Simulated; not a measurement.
# Where the states of YbBi lie

```
Yb Bi
1.0
     0.00000    3.19943    3.19943
     3.19943    0.00000    3.19943
     3.19943    3.19943    0.00000
Yb Bi
1 1
Direct
  0.00000 0.00000 0.00000
  0.50000 0.50000 0.50000
```

The structure comes from a relaxation in the same program, started in the rocksalt type, and has space group Fm-3m. Whether it is a known phase or the ground state wasn't checked.

Semilocal functionals without a Hubbard term describe localised f shells poorly; where the shell is localised, the real material differs.

No spin–orbit coupling, which matters for the heavy atoms here.

Theory: DFT, PBE, all-electron LAPW, scalar-relativistic.

Sampling and basis: a Γ-centred 10×10×10 k mesh, Fermi–Dirac smearing of 0.08 eV, basis error target 1 meV/atom, no spin polarisation.

Q: Which of the resolved shells contributes most within 0.3 eV of the Fermi level?

A: Yb 4f, with 56 % of all states there; Bi 6p follows with 29 %.

Q: Where is the centre of the filled Yb 4f states between -14 eV and the top of the filled states?

A: -0.42 eV from the Fermi level.

Q: Tabulate the density of states.

A: States per eV and cell, averaged over 0.6 eV, from -10.0 to 3.0 eV, with energies (bin centres) from the Fermi level; empty bins are left out. The partial columns, the largest 4 alone, are projections on Löwdin-orthogonalised atomic shells (those that the program's projection atoms carry: the occupied ones and, for some elements, an empty d or f shell; other empty shells have no column), summed over atoms of an element. Weights on diffuse s and p shells depend on that basis and aren't pure angular character.
| E (eV) | total | Yb 4f | Bi 6p | Yb 5d | Bi 6s |
| --- | --- | --- | --- | --- | --- |
| -9.8 | 2.97 | 0.00 | 0.02 | 0.59 | 2.21 |
| -3.2 | 0.59 | 0.00 | 0.31 | 0.17 | 0.01 |
| -2.6 | 1.78 | 0.02 | 1.08 | 0.35 | 0.04 |
| -2.0 | 0.77 | 0.02 | 0.52 | 0.12 | 0.02 |
| -1.4 | 1.59 | 0.10 | 1.04 | 0.35 | 0.01 |
| -0.8 | 5.27 | 2.24 | 2.07 | 0.87 | 0.01 |
| -0.2 | 22.35 | 20.72 | 1.01 | 0.54 | 0.02 |
| 0.4 | 0.81 | 0.18 | 0.43 | 0.18 | 0.00 |
| 1.0 | 0.18 | 0.02 | 0.11 | 0.05 | 0.00 |
| 1.6 | 0.27 | 0.00 | 0.03 | 0.22 | 0.00 |
| 2.2 | 0.66 | 0.00 | 0.07 | 0.52 | 0.01 |
| 2.8 | 1.53 | 0.01 | 0.11 | 1.05 | 0.05 |

Time and hardware: the run behind this (2 atoms in its input) took 40 s of wall time on one thread (processor not recorded). Command: `dft run input.yaml --threads 1 --pin off --max-ram 2048MiB --backend cpu --events-out ev --progress --plain --runs-dir out`. The program was a development build.
